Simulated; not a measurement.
BeH2: stable or not

It was reached by relaxing an invented guess, and it needn't be the stable form of this composition.

All numbers below come from DFT PBE, scalar-relativistic, plane waves, PAW. Settings of the last relaxation (18-atom cell): 420 eV, 4×6×4 k points, Gaussian smearing of 0.02 eV, no spin polarisation.

```cif
data_structure
_symmetry_space_group_name_H-M 'P2_1'
_symmetry_Int_Tables_number 4
_cell_length_a 6.5625
_cell_length_b 4.0326
_cell_length_c 6.7141
_cell_angle_alpha 90.000
_cell_angle_beta 118.497
_cell_angle_gamma 90.000
_cell_volume 156.15
loop_
_atom_site_label
_atom_site_type_symbol
_atom_site_symmetry_multiplicity
_atom_site_Wyckoff_symbol
_atom_site_fract_x
_atom_site_fract_y
_atom_site_fract_z
_atom_site_occupancy
Be1 Be 2 a 0.49936 0.67014 0.88559 1
Be2 Be 2 a 0.89274 0.95568 0.50453 1
Be3 Be 2 a 0.10839 0.37800 0.11499 1
H1 H 2 a 0.65978 0.76746 0.80933 1
H2 H 2 a 0.61125 0.44323 0.06959 1
H3 H 2 a 0.32774 0.50705 0.68868 1
H4 H 2 a 0.87861 0.06747 0.69885 1
H5 H 2 a 0.91484 0.60194 0.50603 1
H6 H 2 a 0.94970 0.10883 0.06556 1
```

The zero of energy is the elements' standard structures at the same level (H₂ as a molecule); no fitted shifts are applied.

Question: These tests were run: energy against the elements; phonons on a 1×2×1 q mesh; elastic tensor. What do they show?

Answer:

```tsv
test	result
energy against the elements	−0.033 eV/atom
phonons on a 1×2×1 q mesh	no imaginary mode on the mesh, but the interpolation dips to 42i cm⁻¹ between its points
elastic tensor	least eigenvalue 16 GPa
```

It fails none of these tests outright. Whether a mixture of other phases lies lower isn't tested here. Undecided within the accuracy: phonons on a 1×2×1 q mesh.

With hydrogen, zero-point motion can shift formation energies by some tens of meV/atom. The run for the phonons used a 4×6×4 k mesh. The run for the elastic tensor used a 4×6×4 k mesh.

Wall times, where recorded: PBE single point (18 atoms), 9.3 s; PBE cell relaxation (18 atoms), 64 s; PBE phonon run, 16 min; PBE elastic-constant run (18 atoms), 21 min. They ran on one thread of Arm Neoverse V1. Launch command: `dft run input.yaml --threads 1 --pin off --max-ram 2560MiB --backend cpu --events-out ev --progress --plain --runs-dir out`. Each time covers all that its run computed. The hosts were shared, and the program was a development build.
